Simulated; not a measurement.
A crystal relaxed with r2SCAN in a PAW code has space group Amm2 (No. 38) and a = 4.568 Å, b = 9.135 Å, c = 12.907 Å.

```tsv
atom	site	x	y	z
Al	2a	0.0000	0.5000	0.5003
In	4e	0.5000	0.2512	0.7501
In	2a	0.0000	0.5000	0.9993
Xx	2b	0.5000	0.5000	0.6167
Xx	4d	0.0000	0.2413	0.8793
Xx	2b	0.5000	0.5000	0.1250
```

The r2SCAN gap is direct at Γ: 0.44 eV. The HSE06 gap is direct at Γ: 0.70 eV. Meshes: r2SCAN 6×4×4, HSE06 4×2×2.

Problem. Which element is Xx?
A. Bi
B. V
C. N
D. Sb

Solution. D. Xx is Sb: AlIn3Sb4 as one 8-atom ordering (Amm2) on the zincblende lattice. Al has 4 Sb at 2.70–2.73 Å; In has 4 Sb at 2.81–2.85 Å; In has 4 Sb at 2.80–2.83 Å; Sb has 2 Al at 2.73 Å and 2 In at 2.85 Å; Sb has 1 Al at 2.70 Å and 3 In at 2.83 Å; Sb has 4 In at 2.80–2.81 Å.

Simulation only: spin-unpolarised, and no claim that this is the phase found in nature.

No spin-orbit coupling is included; it can move band edges with weight on the heavy atoms by tenths of an eV.

The meshes of the hybrids are coarse, so their gaps aren't converged to the digits shown.

Timing: 5 timed runs behind this (inputs of 8 atoms) took 31 s to 3.2 min of wall time each (median 54 s), on 4 threads of Arm Neoverse V1. Among them: r2SCAN single point, 31 s; r2SCAN relaxation, 2.5 min; HSE06 single point, 3.2 min. This isn't a like-for-like benchmark. The hosts were shared with other jobs. The program was a development build.
